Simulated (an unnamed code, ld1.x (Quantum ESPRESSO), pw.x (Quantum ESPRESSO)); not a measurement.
Al: does the TM potential hold in the solid?

| Property | Result |
| --- | --- |
| Element | Al |
| Generator | ld1.x (Quantum ESPRESSO) 7.5 |
| Type | norm-conserving Troullier–Martins (Kleinman–Bylander form) |
| Functional | PBEsol |
| Relativity | scalar-relativistic |
| Frozen core | [Ne] |
| Valence charge | 3 |
| Reference configuration | 3s1 3p0 (charge +2) |
| Partial waves | 3s (bound): rc 1.65 bohr; 3p (bound, empty): rc 2.00 bohr; 3d channel at -0.15 Ry: rc 1.85 bohr |
| Local potential | all-electron potential smoothed inside 1.25 bohr (lloc = -2) |
| Core correction | none |

Crystal test: bcc Al in pw.x 7.5, no spin, 14³ k-points, Fermi–Dirac smearing 0.01 Ry, cutoffs 40/160 Ry. The lattice is a test structure that the element need not adopt, and mesh and smearing are coarse.

pw.x input:

```
&control
  calculation='scf', prefix='x', pseudo_dir='./', outdir='./tmp', tstress=.true., disk_io='none'
/
&system
  ibrav=0, nat=1, ntyp=1, ecutwfc=40, ecutrho=160, nbnd=8,
  occupations='smearing', smearing='fd', degauss=0.01
/
&electrons
  conv_thr=1e-09, mixing_beta=0.4, electron_maxstep=70
/
ATOMIC_SPECIES
Al 1.0 Al.UPF
CELL_PARAMETERS angstrom
  -1.60619344 1.60619344 1.60619344
  1.60619344 -1.60619344 1.60619344
  1.60619344 1.60619344 -1.60619344
ATOMIC_POSITIONS crystal
Al 0.0000 0.0000 0.0000
K_POINTS automatic
14 14 14 0 0 0
```

```bash
pw.x < Al.scf.in > Al.scf.out
```

Q: How does the run end?

A: It converges; the pressure is 0.36 GPa against 0.16 GPa from all-electron LAPW.  The log shows:

```
     using ibrav=0 with symmetry is DISCOURAGED, use correct ibrav instead
     lattice parameter (alat)  =       5.2572  a.u.
     unit-cell volume          =     111.8536 (a.u.)^3
     number of electrons       =         3.00
     number of Kohn-Sham states=            8
     kinetic-energy cutoff     =      40.0000  Ry
     charge density cutoff     =     160.0000  Ry
     scf convergence threshold =      1.0E-09
     Exchange-correlation= PBESOL
     number of k points=   104  Fermi-Dirac smearing, width (Ry)=  0.0100
     iteration #  1     ecut=    40.00 Ry     beta= 0.40
     total energy              =      -4.16905013 Ry
     estimated scf accuracy    <       0.06413114 Ry
     iteration #  2     ecut=    40.00 Ry     beta= 0.40
     total energy              =      -4.16407208 Ry
     estimated scf accuracy    <       0.02177272 Ry
     iteration #  3     ecut=    40.00 Ry     beta= 0.40
     total energy              =      -4.16442689 Ry
     estimated scf accuracy    <       0.00001074 Ry
     iteration #  4     ecut=    40.00 Ry     beta= 0.40
     total energy              =      -4.16443878 Ry
     estimated scf accuracy    <       0.00000287 Ry
     iteration #  5     ecut=    40.00 Ry     beta= 0.40
     total energy              =      -4.16443921 Ry
     estimated scf accuracy    <       0.00000027 Ry
     iteration #  6     ecut=    40.00 Ry     beta= 0.40
     the Fermi energy is     7.8076 ev
!    total energy              =      -4.16443923 Ry
     estimated scf accuracy    <          5.9E-10 Ry
     smearing contrib. (-TS)   =      -0.00171874 Ry
     The total energy is F=E-TS. E is the sum of the following terms:
     one-electron contribution =       2.82734090 Ry
     hartree contribution      =       0.00521856 Ry
     xc contribution           =      -1.59985420 Ry
     ewald contribution        =      -5.39542574 Ry
     convergence has been achieved in   6 iterations
          total   stress  (Ry/bohr**3)                   (kbar)     P=        3.56
     Message from routine punch:
     Nothing written, as per user request (disk_io='none')
```

Cost: one of the runs behind this took 2.2 s of wall time on one thread of Arm Neoverse V2. The host was shared with other jobs, which can slow a run.
